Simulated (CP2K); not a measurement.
## CuO under changes of volume

One of the cells (11.721 Å³/atom); the others are scaled copies at fixed shape and fractional positions:

```xyz
4
Lattice="3.1755 0.0000 0.0000 0.0000 3.1755 0.0000 0.0000 0.0000 4.6495" Properties=species:S:1:pos:R:3 pbc="T T T"
Cu    0.0000    0.0000    0.0000
Cu    1.5877    1.5877    0.0000
O     1.5877    0.0000    1.2414
O     0.0000    1.5877    3.4081
```

The cell was built by a generator and needn't be a form met in nature.

| Property | Result |
| --- | --- |
| Program | CP2K 2026.2 |
| Functional | PBE |
| Potentials or basis | POTENTIAL_UZH Cu GTH-PBE-q11, O GTH-PBE-q6; TZVP-MOLOPT-PBE-GTH basis |
| Density cutoff | 8163 eV |
| k mesh | 8 × 8 × 6 |
| Occupations | fermi-dirac, width 0.05 eV |
| Spin | no spin polarisation |

```tsv
volume (Å³/atom)	energy over the lowest point (meV/atom)	pressure (GPa)	largest force (eV/Å)
11.018	?	?	?
11.252	131.98	28.3	0.163
11.487	94.11	23.7	0.453
11.721	62.57	19.6	0.720
11.956	36.73	15.9	0.965
12.190	16.04	12.6	1.191
12.424	0.00	9.6	1.399
```

Q: What does the run at 11.018 Å³/atom give?

A: Energy over the lowest point 177.52 meV/atom; pressure 33.4 GPa; largest force 0.163 eV/Å.

Worked out: A Birch-Murnaghan fit of order 3 (a polynomial in V^(-2/3)) to the other rows has no minimum within the range. It gives 176.69 meV/atom at 11.018 Å³/atom, against the run's 177.52, and -dE/dV = 33.2 GPa, against 33.4.

Energies are extrapolated to zero smearing.

Caveats: the basis of atomic orbitals isn't converged, which shifts pressures, moduli and gaps; the run has no spin polarisation; forces of over 1 eV/Å show positions far from the minimum, so gaps and moduli don't describe the material at rest (some runs).

Timing: 7 timed runs behind this (PBE single point; inputs of 4 atoms) took 78 s to 1.9 min of wall time each (median 82 s), on 2 MPI ranks of Arm Neoverse V1. Launch command: `OMP_NUM_THREADS=1 mpirun -n 2 cp2k.psmp -i cuo_eos.inp -o cuo_eos.out`. The hosts were shared, so the times are rough.
